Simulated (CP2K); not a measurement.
**CuO: band structure with LDA**

The system is CuO.

```
Cu O
1.0
     3.28802    0.00000    0.00000
    -1.64401    2.84751    0.00000
     0.00000    0.00000    5.38502
Cu O
2 2
Direct
  0.66667 0.33333 0.00000
  0.33333 0.66667 0.50000
  0.66667 0.33333 0.62520
  0.33333 0.66667 0.12520
```

Measurements of this composition are mostly on another form, of space group No. 15.

```yaml
Program: CP2K 2026.2
Task: band structure
Functional: LDA
Potentials_or_basis: GTH_POTENTIALS Cu GTH-PADE-q11, O GTH-PADE-q6; TZVP-MOLOPT-PBE-GTH basis
Density_cutoff: 8163 eV
k_mesh: 9 × 9 × 5
Occupations: fermi-dirac, width 0.01 eV
Spin: no spin polarisation
SCF_solver: diagonalisation with k points
Quickstep_method: GPW
EPS_DEFAULT: 1.0E-9
EPS_SCF: 1.0E-6
MAX_SCF: 100
SCF_GUESS: ATOMIC
k_points_reduced_by_the_point_group: yes
Mesh_centred_on_Gamma: yes
CHOLESKY: OFF
EPS_EIGVAL: 1.0E-7
MIXING_METHOD: BROYDEN_MIXING
MIXING_ALPHA: 0.4
NBUFFER: 8
NGRIDS: 4
Basis_sets: Cu TZVP-MOLOPT-PBE-GTH-q11, O TZVP-MOLOPT-PBE-GTH-q6
Potentials: Cu GTH-PADE-q11 of GTH_POTENTIALS, O GTH-PADE-q6 of GTH_POTENTIALS
ADDED_MOS: "[20]"
Points_a_segment_of_the_path_NPOINTS: 8
Bands_added_on_the_path: 4
REL_CUTOFF_Ry: 60 Ry
MIXING_BETA_1/bohr: 1.5 1/bohr
CUTOFF_of_the_grids: 600 Ry
```

```json
{"Pressure": "-18.4 GPa", "Largest force": "0.051 eV/Å", "Band gap on the k mesh": "none (metal or under the smearing width)", "Mulliken charges": "Cu +0.89; O -0.89 e", "Hirshfeld charges": "Cu +0.31; O -0.31 e"}
```

Forces in eV/Å, atoms in the order of the input:
```
Cu   0.000  0.000 -0.051
Cu   0.000  0.000 -0.051
O    0.000  0.000  0.048
O    0.000  0.000  0.048
```

Stress tensor (GPa, compression positive):
```
-18.97   0.00   0.00
  0.00 -18.97   0.00
  0.00   0.00 -17.39
```

Levels at the corners of the path, in eV from the Fermi level:
| point | band 16 | band 17 | band 18 | band 19 | band 20 | band 21 |
| --- | --- | --- | --- | --- | --- | --- |
| Γ | 0.68 | 0.79 | 0.79 | 0.95 | 5.59 | 7.68 |
| M | -1.05 | -0.17 | 0.04 | 5.90 | 6.83 | 7.81 |
| K | -0.61 | -0.61 | -0.61 | 7.71 | 7.71 | 8.00 |
| Γ | 0.68 | 0.79 | 0.79 | 0.95 | 5.59 | 7.68 |
| A | 0.41 | 0.41 | 0.41 | 3.35 | 3.35 | 10.19 |
| L | -0.46 | -0.43 | -0.43 | 5.99 | 5.99 | 8.21 |
| H | -1.12 | -0.39 | -0.39 | 7.99 | 7.99 | 8.25 |
| A | 0.41 | 0.41 | 0.41 | 3.35 | 3.35 | 10.19 |
| L | -0.46 | -0.43 | -0.43 | 5.99 | 5.99 | 8.21 |
| M | -1.05 | -0.17 | 0.04 | 5.90 | 6.83 | 7.81 |
| K | -0.61 | -0.61 | -0.61 | 7.71 | 7.71 | 8.00 |
| H | -1.12 | -0.39 | -0.39 | 7.99 | 7.99 | 8.25 |

Run time: 6.6 min on 2 threads of AMD EPYC (Zen 3), with other jobs on the host, peak memory 0.64 GiB.

Caveat: Mulliken charges move with the basis; so large a pressure means that the cell lies far from this level's equilibrium, or that cutoff or potentials fall short; the basis of atomic orbitals isn't converged, which shifts pressures, moduli and gaps; the run has no spin polarisation; semilocal functionals often make such compounds metallic where correlation or magnetic order opens a gap, which also shifts bond lengths. With open d or f shells a metallic result of LDA can be an artefact of self-interaction; +U or a hybrid may open a gap.
